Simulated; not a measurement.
# What a trial cell of ZnP3 relaxes into

These are results of DFT PBE, scalar-relativistic, plane waves, PAW, not measurements. Cutoff 420 eV, Γ-centred k mesh, Gaussian smearing, no spin polarisation in the final step.

ZnP3 was placed on the BiF3 (D0_3) structure type (Fm-3m, No. 225), with Zn in place of Bi, P in place of F, at a guessed volume.

```xyz
4
Lattice="0.0000 3.3492 3.3492 3.3492 0.0000 3.3492 3.3492 3.3492 0.0000" Properties=species:S:1:pos:R:3 pbc="T T T"
Zn    0.0000    0.0000    0.0000
P     3.3492    3.3492    3.3492
P     1.6746    1.6746    1.6746
P     5.0238    5.0238    5.0238
```

Cell and atoms relax at zero pressure; the relaxation can't lower the symmetry of the start. After a coarse first stage the cell is made exact in the group found at 0.06 Å.

The zero of energy is the elements' standard structures at the same level; no fitted shifts are applied.

Problem. What does it relax into?

Solution. It keeps Fm-3m (No. 225). The result has the BiF3 (D0_3) structure. Conventional cell: a = 6.209 Å. Zn has 8 P at 2.69 Å and 6 P at 3.10 Å; around P on Wyckoff site b (1 atom of the primitive cell) lie 8 P at 2.69 Å and 6 Zn at 3.10 Å; around P on Wyckoff site c (2 atoms of the primitive cell) lie 4 P at 2.69 Å, 4 Zn at 2.69 Å and 6 P at 3.10 Å.

```
Zn P
1.0
     0.00000    3.10470    3.10470
     3.10470    0.00000    3.10470
     3.10470    3.10470    0.00000
Zn P
1 3
Direct
  0.00000 0.00000 0.00000
  0.50000 0.50000 0.50000
  0.25000 0.25000 0.25000
  0.75000 0.75000 0.75000
```

Problem. What are its volume, energy, density and gap?

Solution. The volume per atom is 14.96 Å³. The density is 4.39 g/cm³. The energy over the elements is 0.56 eV/atom and the gap on the 14×14×14 mesh is 0 eV (a metal).

The final run used a 14×14×14 mesh on its 4-atom cell and 0.10 eV smearing. The k mesh leaves about 4 meV/atom of noise in metals. Symmetry constrained the relaxation, so the result can be a saddle point. The steps took of the order of 40 core-seconds in all.

Cost: 4 runs of about 0.59 core-minutes in all, on Arm Neoverse V2 (shared hosts).